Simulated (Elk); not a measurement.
# Band table of a virtual crystal with nuclear charges 33.07, 32.93

```
cell (Å)
  0.0000 2.4300 2.4300
  2.4300 0.0000 2.4300
  2.4300 2.4300 0.0000
atom  nuclear charge  fractional position
  1  33.07  0.0000 0.0000 0.0000
  2  32.93  0.5000 0.5000 0.5000
```

The cell is a prototype at a set volume, not relaxed; it needn't be the stable phase.

All numbers are TB-mBJ results (scalar-relativistic) from Elk 11.2.3 (with local patches), with a Γ-centred 11×11×11 k mesh, Fermi–Dirac smearing of 0.027 eV, R·Kmax = 7.5, lmax = 8, sphere radii Z=33.07 2.18, Z=32.93 2.18 bohr, no spin polarisation. Methods: all-electron APW+lo with Dirac cores.

This run: nuclear charges 33.07 and 32.93.

Fractional nuclear charges stand for the mean of neighbouring elements (virtual-crystal approximation).

Elk's basis wasn't converged run by run.

Path points, in fractions of the reciprocal vectors: Γ (0.000, 0.000, 0.000), X (0.500, 0.000, 0.500), U (0.625, 0.250, 0.625), K (0.375, 0.375, 0.750), L (0.500, 0.500, 0.500), W (0.500, 0.250, 0.750). The distance column jumps between branches of the path. Levels in eV from the Fermi level; bands 11 to 21, counted from the lowest band of the run. The gap is zero.

```
# k(1/Å) point b11 b12 b13 b14 b15 b16 b17 b18 b19 b20 b21
0.000 Γ -18.53 -2.77 -2.77 -2.77 -1.60 5.18 5.18 5.18 5.65 5.65 5.65
0.185 - -18.41 -3.94 -3.07 -3.07 -0.17 3.57 4.68 5.70 5.70 5.79 5.79
0.369 - -18.03 -5.29 -3.77 -3.77 0.62 1.96 3.71 6.13 6.13 7.18 7.18
0.554 - -17.41 -6.40 -4.58 -4.58 -2.22 2.76 4.35 6.72 6.72 9.23 9.23
0.739 - -16.55 -7.27 -5.30 -5.30 -4.85 1.98 6.94 7.49 7.49 9.99 11.72
0.923 - -15.49 -7.89 -7.19 -5.85 -5.85 1.41 8.36 8.36 9.64 10.80 14.56
1.108 - -14.36 -9.12 -8.23 -6.20 -6.20 1.06 9.15 9.15 11.56 12.15 16.18
1.293 X -13.72 -10.02 -8.35 -6.32 -6.32 0.94 9.49 9.49 11.91 13.43 16.74
1.445 - -13.63 -9.94 -9.11 -6.22 -5.71 1.35 8.31 9.16 13.17 13.26 14.75
1.598 - -13.38 -10.46 -9.69 -5.93 -4.79 2.52 6.56 8.33 12.45 12.92 13.61
1.750 U -12.97 -11.84 -9.29 -5.45 -3.94 4.30 4.87 7.26 11.16 11.59 11.99
2.542 K -12.97 -11.84 -9.29 -5.45 -3.94 4.30 4.87 7.26 11.16 11.59 11.99
2.713 - -13.37 -12.25 -8.67 -4.69 -3.00 3.14 5.99 6.83 9.52 10.38 10.40
2.884 - -14.70 -11.36 -7.86 -3.69 -1.99 1.61 4.79 8.09 8.99 9.25 9.67
3.056 - -15.85 -10.26 -6.91 -2.48 -0.85 0.30 3.69 6.91 7.81 8.21 11.95
3.227 - -16.81 -8.95 -5.85 -1.09 -0.73 0.43 2.69 6.00 6.86 7.31 11.57
3.399 - -17.56 -7.46 -4.77 -1.66 0.61 1.75 1.86 5.38 6.12 6.60 9.34
3.570 - -18.10 -5.80 -3.77 -2.27 0.75 2.42 3.38 5.09 5.60 6.07 7.12
3.741 - -18.42 -4.07 -3.04 -2.65 -0.48 4.34 4.84 5.09 5.28 5.67 5.75
3.913 Γ -18.53 -2.77 -2.77 -2.77 -1.60 5.18 5.18 5.18 5.65 5.65 5.65
4.099 - -18.40 -4.32 -2.78 -2.78 -0.43 4.59 4.59 5.22 5.33 5.45 5.45
4.286 - -18.02 -6.44 -2.78 -2.78 0.51 3.01 3.01 4.51 5.86 6.25 6.25
4.473 - -17.38 -8.55 -2.70 -2.70 0.84 1.55 1.55 3.59 7.23 7.50 7.50
4.659 - -16.49 -10.54 -2.50 -2.50 0.30 0.30 0.97 2.73 9.11 9.16 9.16
4.846 - -15.35 -12.36 -2.13 -2.13 -0.72 -0.72 1.15 2.02 11.18 11.18 11.28
5.033 L -14.09 -13.85 -1.65 -1.65 -1.41 -1.41 1.42 1.56 13.48 13.48 13.56
5.185 - -14.02 -13.77 -2.98 -2.92 -0.82 -0.73 2.27 2.42 11.67 11.75 13.66
5.337 - -13.79 -13.54 -4.56 -4.49 -0.48 -0.37 4.09 4.24 10.01 10.10 13.97
5.490 - -13.43 -13.17 -6.05 -5.97 -0.17 -0.04 6.13 6.30 8.63 8.73 14.51
5.642 - -12.99 -12.70 -7.32 -7.27 0.16 0.30 7.18 7.24 8.64 8.65 15.33
5.794 - -12.55 -12.23 -8.26 -8.23 0.43 0.58 6.57 6.57 10.23 10.25 16.51
5.947 W -12.35 -12.01 -8.63 -8.63 0.54 0.70 6.31 6.31 10.96 10.96 16.80
6.108 - -12.87 -11.30 -9.22 -7.93 -1.59 2.99 4.26 8.63 10.34 11.71 15.87
6.270 - -13.34 -10.27 -9.66 -7.19 -3.60 2.57 5.45 9.87 11.20 12.50 14.73
6.431 - -13.62 -9.93 -9.12 -6.57 -5.35 1.39 7.90 9.59 13.14 13.20 14.00
6.593 X -13.72 -10.02 -8.35 -6.32 -6.32 0.94 9.49 9.49 11.91 13.43 16.74
```

Time and hardware: the Elk run behind this (2 atoms in its input) took 67 s of wall time on one thread of Arm Neoverse N1. The command was `OMP_NUM_THREADS=1 elk`. The host was shared, so the time is rough.
